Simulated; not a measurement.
Computed with DFT PBE, scalar-relativistic, plane waves, PAW. Settings: cutoff 420 eV, Γ-centred meshes spaced at most about 0.3 Å⁻¹, and about 0.25 Å⁻¹ or finer for metals (2π included), Gaussian smearing. No spin polarisation.

The zero of energy is the elements' standard structures at the same level; no fitted shifts are applied.

These are static total energies at zero pressure. Only the structures computed here compete, so a lower one can exist. Spin–orbit coupling, which can matter for Tl, is left out.

A search for Ca₃TlRh gave 6 distinct relaxed structures. Coordination counts all near atoms (those within 1.25 times the shortest distance at each site; a plus sign parts nearer from farther groups; a slash parts the counts of unlike sites). Cells relaxed within their symmetry can be saddle points.

Q: What is the best candidate for Ca₃TlRh?

A: The one with space group P6_3/m (No. 176), reached from: a relaxed cell, shaken at random and relaxed again. It has a = 8.261 Å, c = 5.024 Å, 29.7 Å³/atom, no gap on the mesh. Ca is surrounded by 2 Rh at 2.97 Å, 3 Tl at 3.38–3.41 Å and 4 Ca at 3.68 Å; Tl is surrounded by 9 Ca at 3.38–3.41 Å; around Rh lie 2 Rh at 2.51 Å and 6 Ca at 2.97 Å. Its energy over the elements is −0.34 eV/atom. Whether it is stable depends on the other phases of the system, which aren't compared here. An observed structure of this formula, if there is one, may be missing.

```
CELL_PARAMETERS angstrom
8.26095 0.00000 0.00000
-4.13048 7.15420 0.00000
0.00000 0.00000 5.02432
ATOMIC_POSITIONS crystal
Ca 0.36167 0.27225 0.75000
Ca 0.91058 0.63833 0.75000
Ca 0.72775 0.08942 0.75000
Ca 0.63833 0.72775 0.25000
Ca 0.08942 0.36167 0.25000
Ca 0.27225 0.91058 0.25000
Tl 0.66667 0.33333 0.25000
Tl 0.33333 0.66667 0.75000
Rh 0.00000 0.00000 0.50000
Rh 0.00000 0.00000 0.00000
```

Q: How much higher is the Pm-3m structure with 32.9 Å³/atom and coordination Ca 2, Tl 12+8, Rh 6 (reached from: random cell)?

A: 95 meV/atom. It has the antiperovskite type. It has no gap on its mesh.

Q: How much higher is the P-1 structure with 29.4 Å³/atom and coordination Ca 4/2+4, Tl 10, Rh 6 (reached from: random cell)?

A: 108 meV/atom. It has no gap on its mesh.
